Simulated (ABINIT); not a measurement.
# ZnS (F-43m): Raman and infrared activity, part 2 of 3

Aim: Raman and infrared lines of ZnS (F-43m).

ABINIT 10.8.3; DFT LDA, scalar-relativistic, plane waves, PseudoDojo norm-conserving pseudopotentials.

So far. Step 3 (Relaxation): The volume changes by -5.9 % in this run and stands -5.9 % from the first cell. Step 4 (Self-consistent run for the response): The cell stands at -0.44 GPa: the relaxation ran with a smoothed and higher cutoff and on another k mesh. The relaxed cell has a = 5.295 Å (conventional setting).

The database entry behind the starting cell differs from later determinations by our own check (about 0.1 % short), so it need not match the best structure at ambient conditions.

### Step 6. Linear response at Γ

The derivative of the wavefunctions by k comes first, since the response to a field is built on it; then the field and the displacements that symmetry doesn't supply are solved at q = 0. By the 2n+1 theorem the first-order wavefunctions also give third derivatives: Raman tensors and the non-linear susceptibility.

It reads the wavefunctions written in step 4.

dfpt_gamma.abi

```
ndtset 3

# common to the responses
getwfk_filepath "gso_WFK"
kptopt 2
nqpt 1
qpt 0.0 0.0 0.0
asr 0
chneut 0

# d/dk
rfelfd1 2
rfdir1 1 1 1
iscf1 -3
tolwfr1 1.0d-20

# displacements, field
rfphon2 1
rfatpol2 1 2
rfdir2 1 1 1
rfelfd2 3
getddk2 1
tolvrs2 1.0d-10
prepanl2 1
prtden2 1

# third order
optdriver3 5
getden_filepath3 "gso_DEN"
get1den3 2
get1wf3 2
getddk3 1
d3e_pert1_elfd3 1
d3e_pert1_phon3 1
d3e_pert1_atpol3 1 2
d3e_pert1_dir3 1 1 1
d3e_pert2_elfd3 1
d3e_pert2_dir3 1 1 1
d3e_pert3_elfd3 1
d3e_pert3_dir3 1 1 1
usepead3 1
tolvrs3 1.0d-10

# basis, mesh and filling
ecut 38.0
ngkpt 8 8 8
nshiftk 4
shiftk 
    0.5 0.5 0.5
    0.5 0.0 0.0
    0.0 0.5 0.0
    0.0 0.0 0.5
istwfk *1
occopt 1
nband 13
nstep 100
diemac 9.0
prtebands 0
prtgsr 0

# cell and atoms
acell 7.075616634 7.075616634 7.075616634
rprim 
    -0.7071067812 0.0 0.7071067812
    0.0 0.7071067812 0.7071067812
    -0.7071067812 0.7071067812 0.0
ntypat 2
znucl 30 16
natom 2
typat 1 2
xred 
    0.25 0.25 0.25
    0.0 0.0 0.0
pp_dirpath "./pseudo"
pseudos "Zn.upf, S.upf"
```

Run with:

```sh
$ OMP_NUM_THREADS=1 mpirun -n 8 abinit dfpt_gamma.abi > dfpt_gamma.log
```

Numbers of over 12 decimals in the logs are rounded to 6 here.

dfpt_gamma.abo, the main output file:

```text
[banners, grids, parts of the stress and lines that vanish by symmetry left out]
- input  file    -> dfpt_gamma.abi
- output file    -> dfpt_gamma.abo
- root for input  files -> dfpt_gammai
[...]
DATASET    1 : space group F-4 3 m (#216); Bravais cF (face-center cubic)
[...]
nfft =       64000          nkpt =        1024
[...]
DATASET    2 : space group F-4 3 m (#216); Bravais cF (face-center cubic)
[...]
nfft =       64000          nkpt =        1024
[...]
DATASET    3 : space group F-4 3 m (#216); Bravais cF (face-center cubic)
[...]
mpw =        2821          nfft =       64000          nkpt =        1024
[...]
== DATASET  1 ==================================================================
[...]
cutoff_energies: {ecut:  38.0, pawecutdg:  -1.0, }
[...]
- 16.00000   6.00000  180309                  znucl, zion, pspdat
[...]
Perturbation : derivative vs k along direction   1
[...]
-ETOT  1  -36.101378313697     -3.610E+01 7.382E-01 0.000E+00
 ETOT  2  -36.253409565556     -1.520E-01 7.806E-02 0.000E+00
 ETOT  3  -36.256768841684     -3.359E-03 7.754E-03 0.000E+00
 ETOT  4  -36.256910764066     -1.419E-04 8.658E-04 0.000E+00
 ETOT  5  -36.256920178848     -9.415E-06 7.136E-05 0.000E+00
[...]
At SCF step   24   max residual=  1.00E-20 < tolwfr=  1.00E-20 =>converged.
[...]
Perturbation : derivative vs k along direction   2
[...]
-ETOT  1  -36.101378313384     -3.610E+01 7.382E-01 0.000E+00
[...]
At SCF step   24   max residual=  1.00E-20 < tolwfr=  1.00E-20 =>converged.
[...]
Perturbation : derivative vs k along direction   3
[...]
-ETOT  1  -36.101378313071     -3.610E+01 7.382E-01 0.000E+00
[...]
At SCF step   24   max residual=  1.00E-20 < tolwfr=  1.00E-20 =>converged.
[...]
1        1       0.9569703920    0.0000000000
     1        2      -0.4784851960   -0.0000000000
     1        3      -0.4784851960   -0.0000000000
     2        1      -0.4784851960   -0.0000000000
     2        2       0.9569703920    0.0000000000
     2        3       0.4784851960    0.0000000000
     3        1      -0.4784851960   -0.0000000000
     3        2       0.4784851960    0.0000000000
     3        3       0.9569703920    0.0000000000
[...]
== DATASET  2 ==================================================================
[...]
cutoff_energies: {ecut:  38.0, pawecutdg:  -1.0, }
[...]
Perturbation : displacement of atom   1   along direction   1
[...]
-ETOT  1   29.460246734830     -2.611E+04 2.322E+01 3.565E+03
[...]
At SCF step   12       vres2   =  8.12E-12 < tolvrs=  1.00E-10 =>converged.
[...]
Perturbation : displacement of atom   2   along direction   1
[...]
-ETOT  1   4.327789     -3.464E+02 3.243E+00 9.899E+02
[...]
At SCF step   11       vres2   =  8.52E-12 < tolvrs=  1.00E-10 =>converged.
[...]
Perturbation : homogeneous electric field along direction   1
[...]
-ETOT  1  -112.75759113298     -1.128E+02 1.593E+01 3.499E+04
[...]
At SCF step   13       vres2   =  5.43E-12 < tolvrs=  1.00E-10 =>converged.
[...]
Perturbation : homogeneous electric field along direction   2
[...]
-ETOT  1  -112.75759113417     -1.128E+02 1.593E+01 3.499E+04
[...]
At SCF step   13       vres2   =  5.43E-12 < tolvrs=  1.00E-10 =>converged.
[...]
Perturbation : homogeneous electric field along direction   3
[...]
-ETOT  1  -112.75759113534     -1.128E+02 1.593E+01 3.499E+04
[...]
ETOT 12  -122.90849078915     -5.281E-11 7.835E-10 4.523E-10
 ETOT 13  -122.90849078916     -6.736E-12 6.244E-11 5.432E-12
 At SCF step   13       vres2   =  5.43E-12 < tolvrs=  1.00E-10 =>converged.
[...]
Dielectric tensor, in cartesian coordinates,
[...]
1    4   1    4         6.2130447503        -0.0000000000
   1    4   2    4         0.0000000000        -0.0000000000
   1    4   3    4        -0.0000000000        -0.0000000000
   2    4   1    4        -0.0000000000        -0.0000000000
   2    4   2    4         6.2130447503        -0.0000000000
   2    4   3    4        -0.0000000000        -0.0000000000
   3    4   1    4        -0.0000000000        -0.0000000000
   3    4   2    4         0.0000000000        -0.0000000000
   3    4   3    4         6.2130447503        -0.0000000000
  Effective charges, in cartesian coordinates,
[...]
1    1   1    4         1.9072758279         0.0000000000
   2    1   1    4         0.0000000000         0.0000000000
   3    1   1    4        -0.0000000000         0.0000000000
   1    2   1    4        -1.9056622875         0.0000000000
   2    2   1    4         0.0000000000         0.0000000000
[...]
Effective charges, in cartesian coordinates,
[...]
2    4   1    2         0.0000000000         0.0000000000
   3    4   1    2         0.0000000000         0.0000000000
   1    4   2    2         0.0000000000         0.0000000000
   2    4   2    2        -1.9056622643         0.0000000000
   3    4   2    2         0.0000000000         0.0000000000
   1    4   3    2         0.0000000000         0.0000000000
   2    4   3    2         0.0000000000         0.0000000000
   3    4   3    2        -1.9056622643         0.0000000000
  Phonon wavevector (reduced coordinates) :  0.00000  0.00000  0.00000
 Phonon energies in Hartree :
[...]
Phonon frequencies in cm-1    :
-  4.075692E+00  4.075692E+00  4.075692E+00  2.918689E+02  2.918689E+02
-  2.918689E+02
  Phonon at Gamma, with non-analyticity in the
[...]
Phonon energies in Hartree :
[...]
Phonon frequencies in cm-1    :
-  4.075692E+00  4.075692E+00  4.075904E+00  2.918689E+02  2.918689E+02
-  3.481699E+02
  Phonon at Gamma, with non-analyticity in the
[...]
Phonon energies in Hartree :
[...]
Phonon frequencies in cm-1    :
-  4.075692E+00  4.075692E+00  4.075904E+00  2.918689E+02  2.918689E+02
-  3.481699E+02
  Phonon at Gamma, with non-analyticity in the
[...]
Phonon energies in Hartree :
[...]
Phonon frequencies in cm-1    :
-  4.075692E+00  4.075692E+00  4.075904E+00  2.918689E+02  2.918689E+02
-  3.481699E+02
[...]
== DATASET  3 ==================================================================
[...]
cutoff_energies: {ecut:  38.0, pawecutdg:  -1.0, }
[...]
j1 : displacement of atom   1 along direction   1
[...]
j1 : displacement of atom   2 along direction   1
[...]
j2 : displacement of atom   1 along direction   1
[...]
j2 : displacement of atom   2 along direction   1
[...]
j2 : displacement of atom   1 along direction   1
[...]
j2 : displacement of atom   2 along direction   1
[...]
1          1        0.000000000       -0.000000000       -0.000000000
[...]
1          2       -0.000000000       -0.000000000        0.012432694
[...]
1          3       -0.000000000        0.012432694        0.000000000
[...]
2          1       -0.000000000        0.000000000        0.000000000
[...]
2          2       -0.000000000        0.000000000       -0.012226936
[...]
2          3       -0.000000000       -0.012226937       -0.000000000
[...]
strten2     0.0000000000E+00  0.0000000000E+00  0.0000000000E+00
           strten3     0.0000000000E+00  0.0000000000E+00  0.0000000000E+00
================================================================================
```

It took 59 min on 8 MPI ranks of Arm Neoverse N1, shared host; 7.7 h of CPU time.

This step gave:

```
miss of the charge sum rule                                       : 0.001614 e
largest acoustic frequency at the zone centre before the sum rule : 4.08 cm⁻¹
highest optical zone-centre mode (no LO-TO term)                  : 291.9 cm⁻¹
lowest optical zone-centre mode                                   : 291.9 cm⁻¹
mean high-frequency dielectric constant                           : 6.213
largest Born charge in size (third of the trace)                  : 1.907 e
```

Born charge (rows field, columns displacement), before the sum rule (e), principal values of the symmetric part by kind of site:

```csv
atom,atoms with these values,low,middle,high,mean
Zn1,1,1.91,1.91,1.91,1.91
S2,1,-1.91,-1.91,-1.91,-1.91
```

In full for Zn1:

```
1.91 0.00 0.00
0.00 1.91 0.00
0.00 0.00 1.91
```

High-frequency dielectric tensor:

```
6.21 0.00 0.00
0.00 6.21 0.00
0.00 0.00 6.21
```

The acoustic modes at Γ come out as far as 4.1 cm⁻¹ from zero, where they should vanish, a small numerical error; the Born charges miss their sum rule by 0.0016 e, which is good.

### Step 7. Zone-centre analysis

anaddb reads the merged derivatives, imposes the acoustic sum rule and charge neutrality, and adds the LO-TO term along chosen directions.

anaddb.abi

```
ddb_filepath "gamma_DDB"
output_file "anaddb.abo"
outdata_prefix "anaddb"
asr 1
chneut 1
enunit 2
eivec 1
nph1l 1
qph1l 0.0 0.0 0.0 1.0
dieflag 1
nph2l 3
qph2l 
    1.0 0.0 0.0 0.0
    0.0 0.0 1.0 0.0
    1.0 1.0 1.0 0.0
nlflag 1
ramansr 1
alphon 1
prtmbm 1
```

mrgddb.in

```
gamma_DDB
merged
3
dfpt_gammao_DS2_DDB
dfpt_gammao_DS3_DDB
gso_DDB
```

Run with:

```sh
$ mrgddb < mrgddb.in > mrgddb.log
$ OMP_NUM_THREADS=1 anaddb anaddb.abi > anaddb.log
```

anaddb.abo, the main output file:

```text
[banners, grids, parts of the stress and lines that vanish by symmetry left out]
-outvars_anaddb: echo values of input variables ----------------------

 Flags :
[...]
Dielectric Tensor and Effective Charges
[...]
Effective charge tensors after
[...]
1          1        0.000000000       -0.000000000       -0.000000000
[...]
1          2       -0.000000000        0.000000000        0.012329815
[...]
1          3       -0.000000000        0.012329815        0.000000000
[...]
2          1       -0.000000000        0.000000000        0.000000000
[...]
2          2       -0.000000000       -0.000000000       -0.012329815
[...]
2          3       -0.000000000       -0.012329815       -0.000000000
[...]
Phonon wavevector (reduced coordinates) :  0.00000  0.00000  0.00000
 Phonon energies in Hartree :
[...]
Phonon energies in meV     :
-  0.000000E+00  0.000000E+00  0.000000E+00  3.618540E+01  3.618540E+01
-  3.618540E+01
 Phonon frequencies in cm-1    :
-  0.000000E+00  0.000000E+00  0.000000E+00  2.918549E+02  2.918549E+02
-  2.918549E+02
 Phonon frequencies in Thz     :
-  0.000000E+00  0.000000E+00  0.000000E+00  8.749591E+00  8.749591E+00
-  8.749591E+00
 Phonon energies in Kelvin  :
-  0.000000E+00  0.000000E+00  0.000000E+00  4.199141E+02  4.199141E+02
-  4.199141E+02
[...]
-  1  0.00000000E+00  0.00000000E+00  2.37255211E-03
-     0.00000000E+00  0.00000000E+00  0.00000000E+00
-  2  0.00000000E+00  0.00000000E+00  2.37255041E-03
-     0.00000000E+00  0.00000000E+00  0.00000000E+00
[...]
-  1  0.00000000E+00 -2.37255211E-03  0.00000000E+00
-     0.00000000E+00  0.00000000E+00  0.00000000E+00
-  2  0.00000000E+00 -2.37255041E-03  0.00000000E+00
-     0.00000000E+00  0.00000000E+00  0.00000000E+00
[...]
-  1  2.37255211E-03  0.00000000E+00  0.00000000E+00
-     0.00000000E+00  0.00000000E+00  0.00000000E+00
-  2  2.37255041E-03  0.00000000E+00  0.00000000E+00
-     0.00000000E+00  0.00000000E+00  0.00000000E+00
[...]
-  1  0.00000000E+00  0.00000000E+00  1.66143048E-03
-     0.00000000E+00  0.00000000E+00  0.00000000E+00
-  2  0.00000000E+00  0.00000000E+00 -3.38804395E-03
-     0.00000000E+00  0.00000000E+00  0.00000000E+00
[...]
-  1  1.49416156E-07 -1.66143048E-03  0.00000000E+00
-     0.00000000E+00  0.00000000E+00  0.00000000E+00
-  2 -3.04694364E-07  3.38804393E-03  0.00000000E+00
-     0.00000000E+00  0.00000000E+00  0.00000000E+00
[...]
-  1  1.66143048E-03  1.49416156E-07  0.00000000E+00
-     0.00000000E+00  0.00000000E+00  0.00000000E+00
-  2 -3.38804393E-03 -3.04694364E-07  0.00000000E+00
-     0.00000000E+00  0.00000000E+00  0.00000000E+00
[...]
-     1          0.000000    -0.000000     0.000001     0.000001
-     2         -0.000000    -0.000001     0.000000     0.000001
-     3          0.000001     0.000000     0.000000     0.000001
-     4          0.000000    -0.000000     2.551134     2.551134
-     5         -0.000000    -2.551134    -0.000000     2.551134
-     6          2.551134    -0.000000     0.000000     2.551134
[...]
-   1     Real    0.0000E+00  0.0000E+00  0.0000E+00  0.0000E+00  0.0000E+00  0.0000E+00  0.0000E+00
[...]
-   2     Real    0.0000E+00  0.0000E+00  0.0000E+00  0.0000E+00  0.0000E+00  0.0000E+00  0.0000E+00
[...]
-   3     Real    0.0000E+00  0.0000E+00  0.0000E+00  0.0000E+00  0.0000E+00  0.0000E+00  0.0000E+00
[...]
-   4     Real    0.0000E+00  0.0000E+00  9.2673E-05  0.0000E+00  0.0000E+00  0.0000E+00  9.2673E-05
[...]
-   5     Real    0.0000E+00  9.2673E-05  0.0000E+00  0.0000E+00  0.0000E+00  0.0000E+00  9.2673E-05
[...]
-   6     Real    9.2673E-05  0.0000E+00  0.0000E+00  0.0000E+00  0.0000E+00  0.0000E+00  9.2673E-05
[...]
-         0.000000000       0.000000000       0.000000000
-         0.000000000      -0.000000000      -0.000000000
[...]
Phonon at Gamma, with non-analyticity in the
[...]
Phonon energies in Hartree :
[...]
Phonon energies in meV     :
-  0.000000E+00  0.000000E+00  0.000000E+00  3.618540E+01  3.618540E+01
-  4.316797E+01
 Phonon frequencies in cm-1    :
-  0.000000E+00  0.000000E+00  0.000000E+00  2.918549E+02  2.918549E+02
-  3.481732E+02
 Phonon frequencies in Thz     :
-  0.000000E+00  0.000000E+00  0.000000E+00  8.749591E+00  8.749591E+00
-  1.043797E+01
 Phonon energies in Kelvin  :
-  0.000000E+00  0.000000E+00  0.000000E+00  4.199141E+02  4.199141E+02
-  5.009435E+02
[...]
-  1  0.00000000E+00  0.00000000E+00  2.37255211E-03
[...]
-  2  0.00000000E+00  0.00000000E+00  2.37255041E-03
[...]
Phonon at Gamma, with non-analyticity in the
[...]
Phonon energies in Hartree :
[...]
Phonon energies in meV     :
-  0.000000E+00  0.000000E+00  0.000000E+00  3.618540E+01  3.618540E+01
-  4.316797E+01
 Phonon frequencies in cm-1    :
-  0.000000E+00  0.000000E+00  0.000000E+00  2.918549E+02  2.918549E+02
-  3.481732E+02
 Phonon frequencies in Thz     :
-  0.000000E+00  0.000000E+00  0.000000E+00  8.749591E+00  8.749591E+00
-  1.043797E+01
 Phonon energies in Kelvin  :
-  0.000000E+00  0.000000E+00  0.000000E+00  4.199141E+02  4.199141E+02
-  5.009435E+02
[...]
Phonon at Gamma, with non-analyticity in the
[...]
Phonon energies in Hartree :
[...]
Phonon energies in meV     :
-  0.000000E+00  0.000000E+00  0.000000E+00  3.618540E+01  3.618540E+01
-  4.316797E+01
 Phonon frequencies in cm-1    :
-  0.000000E+00  0.000000E+00  0.000000E+00  2.918549E+02  2.918549E+02
-  3.481732E+02
 Phonon frequencies in Thz     :
-  0.000000E+00  0.000000E+00  0.000000E+00  8.749591E+00  8.749591E+00
-  1.043797E+01
 Phonon energies in Kelvin  :
-  0.000000E+00  0.000000E+00  0.000000E+00  4.199141E+02  4.199141E+02
-  5.009435E+02
[...]
-  1  8.70819852E-06 -2.37239910E-03 -2.54939122E-05
[...]
-  2  8.70802248E-06 -2.37239757E-03 -2.54940637E-05
[...]
-  1  2.37252756E-03  8.63924601E-06  6.44996165E-06
[...]
-  2  2.37252603E-03  8.63940949E-06  6.45012670E-06
[...]
-  1  2.29341635E-04  1.04322704E-03 -1.27256867E-03
[...]
-  2 -4.67681040E-04 -2.12738305E-03  2.59506409E-03
[...]
-  1  1.33702527E-03 -8.67128319E-04 -4.69896955E-04
[...]
-  2 -2.72650612E-03  1.76827672E-03  9.58229399E-04
[...]
-        -0.000000000      -0.000000000       0.000000000
-        -0.000000000       0.000000000      -0.000000000
[...]
-         0.000000000      -0.000754728       0.000618712
-        -0.000754728      -0.000000000       0.000136017
-         0.000618712       0.000136017       0.000000000
[...]
-         0.000000000      -0.000278684      -0.000514272
-        -0.000278684       0.000000000       0.000792956
-        -0.000514272       0.000792956       0.000000000
[...]
Direction                     Dielectric constant
[...]
0.00000   0.00000   1.00000      8.84221333
   1.00000   1.00000   1.00000      8.84221333
-
```

Wall time 1 s (1 thread).

This step gave:

| Property | Result |
| --- | --- |
| mean static dielectric constant | 8.842 |
| highest mode moved by the LO-TO term | 348.2 cm⁻¹ |

No LO-TO term; unit eigenvectors of the mass-weighted matrix, from anaddb's displacements. Modes at Γ, with each element's share of the kinetic energy:

```csv
mode,frequency (cm⁻¹),symmetry,Zn %,S %
1,0.0,acoustic,67,33
2,0.0,acoustic,67,33
3,0.0,acoustic,67,33
4,291.9,T2,33,67
5,291.9,T2,33,67
6,291.9,T2,33,67
```

Displacements in mode 5 (291.9 cm⁻¹), the largest set to 1:
```
Zn1  0.00 -0.49  0.00
S2   0.00  1.00  0.00
```

Trace of the oscillator strength, degenerate modes summed. Infrared lines, with heights relative to the strongest:

```csv
position (cm⁻¹),lines merged,"IR intensity, relative"
292,3,100
```

From anaddb's Raman susceptibilities, degenerate modes summed; transverse modes, the longitudinal lines of polar modes are not listed. Raman lines, with heights relative to the strongest:

```csv
position (cm⁻¹),lines merged,"Raman activity (Å⁴/amu), powder, relative"
292,3,100
```

Static dielectric tensor (ions relaxed, fixed cell):

```
8.84 0.00 0.00
0.00 8.84 0.00
0.00 0.00 8.84
```

Non-linear optical d (pm/V). Tensor:

```csv
field along,xx,yy,zz,yz,xz,xy
x,0,0,0,10.65,0,0
y,0,0,0,0,10.65,0
z,0,0,0,0,0,10.65
```

The rule moves no optical mode by more than 0.1 cm⁻¹.

[end of part 2 of 3]

[Host names and launcher messages were left out of these logs when they were recorded.]

[Logs are printed without paths, hosts, clocks, repeated set-up lines and the standing remarks that a program may print on its own settings, such as how far it seeks lower states.]

[Hosts, paths, dates, database ids (printed as entryN), source tags and the programs' standing remarks are cut or masked in the printed files.]
